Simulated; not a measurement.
Input

```yaml
crystal:
  lattice:
    - [0.0, 1.8761180782, 1.8761180782]
    - [1.8761180782, 0.0, 1.8761180782]
    - [1.8761180782, 1.8761180782, 0.0]
  atoms:
    - { symbol: Zn, position: [0.0, 0.0, 0.0] }
hamiltonian:
  xc: r2scan
  pseudopotentials:
    kind: paw
    paw:
      Zn: "pseudopotentials/Zn.paw"
basis:
  ecutwfc: 500
  fft_grid_basis: typed
kpoints:
  mp_grid: { grid: [16, 16, 16], shift: [0, 0, 0] }
magnetization:
  spin_polarized: false
scf:
  occupations: { method: fermi_dirac, width: 0.1 }
  lower_state_search: "off"
output:
  stress: true
  write_density: true
  write_potential: true
  elf: true
  volumetric_format: npy
```

Output

```
Engine: dft, x86_64-unknown-linux-gnu
Pseudopotentials: kind: paw
Pseudopotential: Zn, paw, valence charge 12, recommended cutoff 500 eV (meta_gga) 
Functional definition: r2SCAN
  parameter k0 = 0.174
  parameter k1 = 0.065
  parameter a1 = 4.9479
  exchange = r2scan_x(k0 = k0, k1 = k1, a1 = a1)
  correlation = r2scan_c
Crystal: 1 atoms, lattice volume = 13.207 Å³
Basis set: ecut = 500 eV, 331 PW (Γ), exchange–correlation on 80×80×80 points (64 copies of the dense FFT grid, shifted against one another)
Bands: 10, of which v1, the nominal top of the filled ones, is band 6 counted from 1 (5 counted from 0)
Symmetry: 48 space group operations
Space group: Fm-3m (ITA 225), of the structure as read, at distance tolerance 2.4e-5 Å
k-points: 145 of 4096
Non-local potential: Zn, projectors of the file, l = 0: 2, l = 1: 2, l = 2: 3, l = 3: 1
PAW form: soft (Blöchl's): semilocal exchange-correlation on the pseudo side does not see the compensation charge
PAW frozen core: Zn, regenerated for the run's functional (the file was generated under x = pbe(κ = 0.804, μ = 0.2195149727645171), c = pbe(β = 0.06672455060314922))
PAW one-centre angular grid: Zn, 590 points (default); XC on 261 of its mesh's 2673 points in the sphere
Initial density: superposition of atomic densities (neutral atoms: chi_scale 0, normalization atom), corrected by the library's trained network
Initial wavefunctions: pseudopotential atomic-orbital guess
Functional: x = r2scan, c = r2scan; τ floored in thin density (d = 2e-4 eV/Å³)
SCF iter   1: F=-3325.583574 eV  HF=-3325.618881 eV  |F-HF|=3.53e-2  |Δ(HF+E_count)|=         —  Δρ=2.39e-2  dr2=3.63e-2  dr2_τ=1.55e-3  ethr=1.77e-3  ⟨swp⟩=4.9  Hψ=9849  notcnv=0
SCF iter   2: F=-3325.602908 eV  HF=-3325.616696 eV  |F-HF|=1.38e-2  |Δ(HF+E_count)|=   2.18e-3  Δρ=7.83e-3  dr2=5.14e-3  dr2_τ=1.92e-4  ethr=3.02e-4  ⟨swp⟩=2.1  Hψ=4034  notcnv=0
SCF iter   3: F=-3325.612660 eV  HF=-3325.612555 eV  |F-HF|=1.05e-4  |Δ(HF+E_count)|=   4.14e-3  Δρ=2.97e-3  dr2=4.30e-4  dr2_τ=2.49e-6  ethr=4.28e-5  ⟨swp⟩=2.0  Hψ=2850  notcnv=0
SCF iter   4: F=-3325.612708 eV  HF=-3325.612703 eV  |F-HF|=4.64e-6  |Δ(HF+E_count)|=   1.48e-4  Δρ=1.38e-4  dr2=1.98e-6  dr2_τ=6.87e-8  ethr=3.58e-6  ⟨swp⟩=1.8  Hψ=2230  notcnv=0
SCF iter   5: F=-3325.612709 eV  HF=-3325.612708 eV  |F-HF|=1.00e-6  |Δ(HF+E_count)|=   4.60e-6  Δρ=7.08e-5  dr2=5.78e-7  dr2_τ=4.79e-9  ethr=1.65e-8  ⟨swp⟩=2.3  Hψ=2297  notcnv=0
SCF iter   6: F=-3325.612709 eV  HF=-3325.612709 eV  |F-HF|=5.27e-9  |Δ(HF+E_count)|=   1.31e-6  Δρ=5.14e-6  dr2=2.32e-9  dr2_τ=8.19e-11  ethr=8.33e-10  ⟨swp⟩=6.5  Hψ=9574  notcnv=0
SCF 1 converged in 6 iterations: F = -3325.612709 eV  dr2 = 2.32e-9
SCF converged after 6 iterations
Free energy (F): -3325.612709 eV
Harris-Foulkes:  -3325.612709 eV  (|F-HF|=5.27e-9)
Internal energy: -3325.603599 eV  (E = F + TS)
E sigma→0 (E₀):  -3325.608154 eV
Entropy (-TS):   -0.009110 eV (-9.110 meV/atom)
Fermi energy:    13.210922 eV
--- Per-component energies (eV) ---
  E_band       = 66.474907
  E_kinetic    = 131.735872
  E_local      = -1441.954937  (includes V_loc(G=0)·N_el)
  E_nonlocal   = 613.022378
  E_hartree    = 609.322768
  E_xc         = -125.510670
  E_vxc        = -56.137178  (∫ρ·V_xc dr)
  E_paw        = -1845.200346  (= ΣΔE_a)
  E_vpaw       = -402.124593  (= ΣTr[D̂ρ^β])
  E_aug_tail   = -0.000010  (compensation charges beyond the density's cutoff)
  E_vtau       = 3.287483  (kinetic-family band-sum trace: ∫τ·v_τ [+ j·A + Jᵃ·Aᵃ] dr)
  E_ewald      = -1266.836033
  E_core_change = -0.182619  (= ΣΔE_core)
  E_smearing   = -0.009110  (= −TS)
  E_closure    = 0.000000  (closes the sum)
  Σ components = -3325.612709   (vs F -3325.612709, Δ=0.00e0)
--- Stress (GPa, compression-positive) ---
        8.531558       0.000000       0.000000
       -0.000000       8.531558       0.000000
       -0.000000      -0.000000       8.531558
  P = ⅓ Tr σ = 8.5316 GPa (85.316 kbar)
--- Band table (eV; the first three rows and the last of 145) ---
  k-point 0: bands = ["1.0829", "4.8149", "4.8149", "4.8149", "5.3136", "5.3136", "33.3626", "34.4073", "34.4073", "34.4073"]
  k-point 1: bands = ["1.2190", "4.8002", "4.8324", "4.8324", "5.3081", "5.3081", "31.4917", "33.6761", "33.8605", "33.8605"]
  k-point 2: bands = ["1.6200", "4.7664", "4.8755", "4.8755", "5.2998", "5.2998", "28.0966", "32.9993", "32.9993", "33.5162"]
  k-point 144: bands = ["4.3007", "4.6340", "4.6340", "5.3325", "5.7780", "15.5421", "15.5421", "17.5221", "17.5434", "37.7978"]
```

Command:

```sh
dft run input.yaml --threads 1 --pin off --max-ram 3584MiB --backend cpu --events-out ev --progress --plain --runs-dir out
```

On 1 thread of Intel(R) Xeon(R) Platinum 8259CL CPU @ 2.50GHz (Skylake/Cascade Lake) (shared host) this took about 5.4 s of wall time and 5.3 s of CPU time.
